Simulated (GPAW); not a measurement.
# HgSe (Immm) in GPAW: notebook, part 2 of 2

GPAW 26.7.0. The steps go on from the part before.

### Step 4. Optical spectrum by the Bethe-Salpeter equation, PBE

Input file run.py:

```python
import numpy as np
from ase import Atoms
from ase.dft.bandgap import bandgap
from ase.io import write
from gpaw import GPAW, PW
from gpaw.response.bse import BSE

atoms = Atoms(['Hg', 'Se'],
              cell=[[-1.93371358, 2.77789723, 3.23027646],
                    [1.93371358, -2.77789723, 3.23027646],
                    [1.93371358, 2.77789723, -3.23027646]],
              scaled_positions=[[0.0, 0.5, 0.5],
                                [0.0, 0.0, 0.0]],
              pbc=True)

calc = GPAW(mode=PW(450),
            xc='PBE',
            kpts={'size': (7, 7, 7), 'gamma': True},
            occupations={'name': 'fermi-dirac', 'width': 0.001},
            nbands=18,
            convergence={'density': 1e-06},
            maxiter=150,
            txt='gpaw.txt')
atoms.calc = calc
energy = atoms.get_potential_energy()
calc.write('gs.gpw')
write('result.traj', atoms)
print(f'Energy: {energy:.6f} eV')
print('Fermi level:', round(calc.get_fermi_level(), 4), 'eV')
print(f'Gap: {bandgap(calc)[0]:.4f} eV, direct: {bandgap(calc, direct=True)[0]:.4f} eV')

dense = calc.fixed_density(kpts={'size': (5, 5, 5), 'gamma': True},
                           nbands=58, convergence={'bands': 52, 'eigenstates': 1e-7},
                           update_fermi_level=True, txt='dense.txt')
dense.write('dense.gpw', mode='all')
gap = bandgap(dense, direct=True)[0]
print(f'Direct gap on the dense mesh: {gap:.4f} eV')

bse = BSE('dense.gpw',
          ecut=40,
          valence_bands=range(9, 12),
          conduction_bands=range(12, 14),
          nbands=52,
          mode='BSE',
          integrate_gamma='sphere',
          direction=0,
          txt='bse.txt',
          eshift=1)
bse.get_dielectric_function(w_w=np.linspace(0, 13, 261), eta=0.1, filename='bse.csv', write_eig='eig.dat')
_, energies, weights = np.loadtxt('eig.dat', unpack=True)
bright = energies[weights > 1e-3 * weights.max()]
print(f'Lowest exciton {energies.min():.4f} eV, lowest bright one {bright.min():.4f} eV')
```

Potentials or basis: GPAW PAW data sets (gpaw-data 1.2.1), pw.

Command:

```sh
OMP_NUM_THREADS=1 python run.py
```

gpaw.txt:

```text
__  _  _
 | _ |_)|_||  |
 |__||  | ||/\| - 26.7.0

Input parameters:
  mode=PW(ecut=450.00000000000006),
  convergence={'density': 1e-06},
  kpts=MonkhorstPack(size=(7, 7, 7), gamma=True),
  maxiter=150,
  nbands=18,
  occupations=Occupations(name='fermi-dirac', width=0.001),
  xc=XC(name='PBE')

Diagonalizing LCAO Hamiltonian
Converting LCAO to pw mode

       Se   Hg

Atoms  # Å, Bohr magnetons
|   | symbol |        x |        y |        z |    initial magnetic moments |
|---|--------|----------|----------|----------|-----------------------------|
| 0 |     Hg | 1.933714 | 0.000000 | 0.000000 | ( 0.0000,  0.0000,  0.0000) |
| 1 |     Se | 0.000000 | 0.000000 | 0.000000 | ( 0.0000,  0.0000,  0.0000) |

Unit cell  # Å
| periodic |         x |         y |         z |  lengths |     angles |
|----------|-----------|-----------|-----------|----------|------------|
|      yes | -1.933714 |  2.777897 |  3.230276 | 4.678744 | 131.175697 |
|      yes |  1.933714 | -2.777897 |  3.230276 | 4.678744 | 107.156114 |
|      yes |  1.933714 |  2.777897 | -3.230276 | 4.678744 |  92.674019 |

Number of symmetries: 8
Symmetry operations  # r_c * U_cc + t_c -> r_c
|   | kind |            matrix            |
|---|------|------------------------------|
| 0 |  σ   |  1, 1, 1,  0, 0,-1,  0,-1, 0 |
| 1 |  E   |  1, 0, 0,  0, 1, 0,  0, 0, 1 |
| 2 |  C2  |  0, 1, 0,  1, 0, 0, -1,-1,-1 |
| 3 |  C2  |  0, 0, 1, -1,-1,-1,  1, 0, 0 |
| 4 |  σ   |  0, 0,-1,  1, 1, 1, -1, 0, 0 |
| 5 |  σ   |  0,-1, 0, -1, 0, 0,  1, 1, 1 |
| 6 |  i   | -1, 0, 0,  0,-1, 0,  0, 0,-1 |
| 7 |  C2  | -1,-1,-1,  0, 0, 1,  0, 1, 0 |

BZ-sampling:
  Number of BZ points: 343
  Number of IBZ points: 64

  Monkhorst-Pack size: [7, 7, 7]
  Monkhorst-Pack shift: [0, 0, 0]

K-points  # in reciprocal-cell coordinates
|     |                                coordinates |     weight |
|-----|--------------------------------------------|------------|
|   0 | (  0.00000000,   0.00000000,   0.00000000) | 0.00291545 |
|   1 | (  0.14285714,  -0.14285714,  -0.14285714) | 0.00583090 |
|   2 | (  0.14285714,  -0.14285714,   0.00000000) | 0.01166181 |
|   3 | (  0.14285714,  -0.14285714,   0.14285714) | 0.00583090 |
|   4 | (  0.14285714,   0.00000000,  -0.14285714) | 0.01166181 |
|   5 | (  0.14285714,   0.00000000,   0.00000000) | 0.01166181 |
|   6 | (  0.14285714,   0.14285714,  -0.14285714) | 0.00583090 |
|   7 | (  0.28571429,  -0.28571429,  -0.28571429) | 0.00583090 |
|   8 | (  0.28571429,  -0.28571429,  -0.14285714) | 0.01166181 |
|   9 | (  0.28571429,  -0.28571429,   0.00000000) | 0.01166181 |
| ... |                                            |            |
|  63 | (  0.42857143,   0.42857143,   0.42857143) | 0.02332362 |

Plane wave coefficients: 1523
Cutoff: 450.00000000000006 eV

Spin-components: 1 (collinear spins)
Bands:           18
Projectors:      11
Spin-degeneracy: 2
Datatype:        complex128

Parallelization:
  kpt:    1
  domain: 1
  band:   1

Density:
  Valence electrons: 24.0
  Components: 1
  Grid points: [24 24 24]
  Charge: 0.0  # |e|

Potential:
  Grid points: [24 24 24]

species:
  Hg:
    name:    Mercury
    Z:       80.0
    valence: 18
    core:    62
    charge:  0.0  # [|e|]
    compensation charges:
      type: gauss
      rc: 0.41  # [Å]
      lmax: 2
    cutoffs:
      filter: 2.17  # [Å]
      core: 2.06  # [Å]
    projectors
    | kind |    occ | energy [eV] | rcut [Å] |
    |------|--------|-------------|----------|
    |   6s |  2.000 |      -6.783 |    1.307 |
    |   5p |  6.000 |     -66.572 |    1.291 |
    |   6p |  0.000 |      -1.056 |    1.291 |
    |   5d | 10.000 |      -9.891 |    1.302 |
    |    s |        |      20.429 |    1.307 |
    |    d |        |      17.320 |    1.302 |

    Using partial waves for Hg as LCAO basis

  Se:
    name:    Selenium
    Z:       34.0
    valence: 6
    core:    28
    charge:  0.0  # [|e|]
    compensation charges:
      type: gauss
      rc: 0.27  # [Å]
      lmax: 2
    cutoffs:
      filter: 1.77  # [Å]
      core: 2.67  # [Å]
    projectors
    | kind |    occ | energy [eV] | rcut [Å] |
    |------|--------|-------------|----------|
    |   4s |  2.000 |     -17.277 |    0.847 |
    |   4p |  4.000 |      -6.512 |    1.005 |
    |    s |        |       9.935 |    0.847 |
    |    p |        |      20.699 |    1.005 |
    |    d |        |       0.000 |    0.847 |

    Using partial waves for Se as LCAO basis

Reference energy: -599259.310858  # eV

eigensolver:
  PPCG
  Converge bands: occupied
  niter=2

density mixing:
  MSR1-Mixer
  Pratt-step length: 0.05
  Maximum mixing coefficient: 0.75
  Old densities: 10
  SVD Regularization: 0.005
  Good broyden scale: 1.0
  Trust region scale: 1.0
  Backstep threshold: 4.0
  History deletion threshold: 6.0
  Fourier metric: weight=20.0, sigma=0.015

occupation numbers:
  Fermi-Dirac:
    width: 0.0010  # eV

poisson solver:
  ecut: 3600.0000000000005  # eV

xc functional:
  name: PBE with 2 nearest neighbor stencil

convergence criteria:
- Maximum integral of absolute [dens]ity change: 1e-06 electrons / valence electron
- Maximum [total energy] change in last 3 cyles: 0.0005 eV / valence electron
- Maximum integral of absolute [eigenst]ate change: 4e-08 eV^2 / valence electron
maximum number of iterations: 150

SCF iterations
|iter     | |      energy | eigst |  dens |
|---------|-|-------------|-------|-------|
|iter:   1| |    2.055729 | +0.23 |       |
|iter:   2| |    2.213617 | -1.49 | -1.23 |
|iter:   3| |    2.850377 | -1.20 | -1.28 |
|iter:   4| |    2.840956 | -2.29 | -1.86 |
|iter:   5| |    2.826831 | -2.50 | -2.19 |
|iter:   6| |    2.826075 | -3.87 | -3.13 |
|iter:   7| |    2.825800c| -4.14 | -3.38 |
|iter:   8| |    2.825795c| -5.71 | -4.13 |
|iter:   9| |    2.825794c| -6.23 | -4.67 |
|iter:  10| |    2.825794c| -7.55c| -5.30 |
|iter:  11| |    2.825794c| -7.89c| -5.77 |
|iter:  12| |    2.825794c| -8.46c| -6.37c|

Converged in 12 steps
Energy contributions relative to reference atoms: (reference = -599259.310858)

Energy contributions:
  Kinetic:         131.035649
  Coulomb:        -109.097982
  Zero:             -2.434755
  External:          0.000000
  Xc:              -16.677118
  Entropy:          -0.000000
  Spinorbit:         0.000000
  ----------------------------
  Free energy:       2.825794
  Extrapolated:      2.825794

dipole moment: (-13.909055, -0.448302, -0.521307)  # |e|*Ang

Fermi level: 4.340
Eigenvalues  # (at kpt = [0.000, 0.000, 0.000])
| band index |      eig [eV] | occ [0-2] |
|------------|---------------|-----------|
|          0 |       -63.132 |     2.000 |
|        ... |               |           |
|          4 |        -6.570 |     2.000 |
|          5 |        -6.565 |     2.000 |
|          6 |        -5.129 |     2.000 |
|          7 |        -5.039 |     2.000 |
|          8 |        -4.723 |     2.000 |
|          9 |        -0.636 |     2.000 |
|         10 |        -0.003 |     2.000 |
|         11 |         0.114 |     2.000 |
|         12 |         5.215 |     0.000 |
|         13 |         8.227 |     0.000 |
|         14 |         9.447 |     0.000 |
|         15 |        10.493 |     0.000 |
|         16 |        10.773 |     0.000 |
|         17 |        13.707 |     0.000 |

Gap: 2.248 eV
Transition (v -> c):
  (s=0, k=12, n=11, [0.29, -0.14, -0.29]) -> (s=0, k=0, n=12, [0.00, 0.00, 0.00])
Direct/indirect transitions are different
Direct gap: 2.664 eV
Transition at: (s=0, k=26, n=11, [0.43, -0.43, 0.00])
# Writing to gs.gpw (mode='')
```

stdout:

```text
Energy: 2.825794 eV
Fermi level: 4.34 eV
Gap: 2.2475 eV, direct: 2.6637 eV
Direct gap on the dense mesh: 3.1096 eV
Lowest exciton 3.1236 eV, lowest bright one 3.1515 eV
```

chi0.txt:

```text
FrequencyDescriptor(from 0.000 to 0.000 eV, 1 points)
FrequencyDescriptor(from 0.000 to 0.000 eV, 1 points)

Calculating chi0 body with:
    Ground state adapter containing:
    Number of spins: 1
    Number of kpoints: 125
    Number of irreducible kpoints: 27
    Number of completely occupied states: 12
    Number of partially occupied states: 12
[... 11 lines left out ...]
Symmetries of q_c:
    Direct symmetries (Uq -> q): 8
[... 33 lines left out ...]
    Number of kpoints: 125
    Number of irreducible kpoints: 27
    Number of completely occupied states: 12
    Number of partially occupied states: 12
[... 16 lines left out ...]
Integral kind: response function

Finished calculating chi0

[... 24 further blocks of this kind ...]
Calculating chi0 body with:
    Ground state adapter containing:
    Number of spins: 1
    Number of kpoints: 125
    Number of irreducible kpoints: 27
    Number of completely occupied states: 12
    Number of partially occupied states: 12
[... 16 lines left out ...]
Integral kind: response function

Finished calculating chi0
```

It took 10 min on 1 thread of Arm Neoverse V1, shared host; peak memory 0.39 GiB.

Results:

```yaml
Free_energy: 2.8258 eV
Band_gap_on_the_k_mesh_mean-field_level: 2.25 eV, indirect (least direct gap 2.66 eV)
Exciton_binding_energy: 0.99 eV
```

Lowest exciton energies (eV): 3.12, 3.15, 3.33, 3.35, 3.40, 3.42, 3.55, 3.57

Caveat: the band lists can cut through equal levels, which moves peak heights; the k mesh is coarse; on so coarse a mesh excitons come out too strongly bound; on this mesh the treatment of q = 0 moves the result by about a tenth of an eV; the long-wavelength limit can be off by several per cent where d states take part; the static dielectric constant lacks the antiresonant part and is too small; spectra need much finer meshes, so this one isn't converged; spin-orbit coupling is left out, which moves the levels of the heavy elements; an odd mesh through Γ misses points on the zone boundary, where band edges often lie.

### Step 5. Optical spectrum by the Bethe-Salpeter equation, RPBE

run.py: that of step 4 with these lines changed.

```diff
@@ -16,3 +16,3 @@
 calc = GPAW(mode=PW(450),
-            xc='PBE',
+            xc='RPBE',
             kpts={'size': (7, 7, 7), 'gamma': True},
```

Potentials or basis: the program's PAW data sets (release 1.2.1) made for this functional, pw.

Command:

```sh
OMP_NUM_THREADS=1 python run.py
```

gpaw.txt:

```text
__  _  _
 | _ |_)|_||  |
 |__||  | ||/\| - 26.7.0

Input parameters:
  mode=PW(ecut=450.00000000000006),
  convergence={'density': 1e-06},
  kpts=MonkhorstPack(size=(7, 7, 7), gamma=True),
  maxiter=150,
  nbands=18,
  occupations=Occupations(name='fermi-dirac', width=0.001),
  xc=XC(name='RPBE')

Diagonalizing LCAO Hamiltonian
Converting LCAO to pw mode

       Se   Hg

Atoms  # Å, Bohr magnetons
|   | symbol |        x |        y |        z |    initial magnetic moments |
|---|--------|----------|----------|----------|-----------------------------|
| 0 |     Hg | 1.933714 | 0.000000 | 0.000000 | ( 0.0000,  0.0000,  0.0000) |
| 1 |     Se | 0.000000 | 0.000000 | 0.000000 | ( 0.0000,  0.0000,  0.0000) |

Unit cell  # Å
| periodic |         x |         y |         z |  lengths |     angles |
|----------|-----------|-----------|-----------|----------|------------|
|      yes | -1.933714 |  2.777897 |  3.230276 | 4.678744 | 131.175697 |
[... 161 lines left out ...]
|iter:  12| |    3.678856c| -8.47c| -6.27c|

Converged in 12 steps
Energy contributions relative to reference atoms: (reference = -599280.634650)

Energy contributions:
  Kinetic:         131.015221
  Coulomb:        -108.830537
  Zero:             -2.415898
  External:          0.000000
  Xc:              -16.089930
  Entropy:          -0.000000
  Spinorbit:         0.000000
  ----------------------------
  Free energy:       3.678856
  Extrapolated:      3.678856

dipole moment: (-13.885685, -0.457515, -0.532022)  # |e|*Ang

Fermi level: 4.456
Eigenvalues  # (at kpt = [0.000, 0.000, 0.000])
| band index |      eig [eV] | occ [0-2] |
|------------|---------------|-----------|
|          0 |       -62.999 |     2.000 |
|        ... |               |           |
|          4 |        -6.452 |     2.000 |
|          5 |        -6.447 |     2.000 |
|          6 |        -5.022 |     2.000 |
|          7 |        -4.936 |     2.000 |
|          8 |        -4.583 |     2.000 |
|          9 |        -0.461 |     2.000 |
|         10 |         0.127 |     2.000 |
|         11 |         0.243 |     2.000 |
|         12 |         5.465 |     0.000 |
|         13 |         8.533 |     0.000 |
|         14 |         9.735 |     0.000 |
|         15 |        10.749 |     0.000 |
|         16 |        10.994 |     0.000 |
|         17 |        13.853 |     0.000 |

Gap: 2.345 eV
Transition (v -> c):
  (s=0, k=12, n=11, [0.29, -0.14, -0.29]) -> (s=0, k=60, n=12, [0.43, 0.43, -0.43])
Direct/indirect transitions are different
Direct gap: 2.792 eV
Transition at: (s=0, k=26, n=11, [0.43, -0.43, 0.00])
# Writing to gs.gpw (mode='')
```

Run time: 10 min. Hardware: 1 thread of Arm Neoverse V1, shared host; peak memory 0.39 GiB.

Results:

* Free energy: 3.6789 eV
* Band gap on the k mesh, mean-field level: 2.35 eV, indirect (least direct gap 2.79 eV)
* Exciton binding energy: 1.05 eV

Lowest exciton energies (eV): 3.18, 3.21, 3.38, 3.41, 3.48, 3.50, 3.63, 3.64

Caveat: the band lists can cut through equal levels, which moves peak heights; the k mesh is coarse; on so coarse a mesh excitons come out too strongly bound; on this mesh the treatment of q = 0 moves the result by about a tenth of an eV; the long-wavelength limit can be off by several per cent where d states take part; the static dielectric constant lacks the antiresonant part and is too small; spectra need much finer meshes, so this one isn't converged; spin-orbit coupling is left out, which moves the levels of the heavy elements; an odd mesh through Γ misses points on the zone boundary, where band edges often lie.
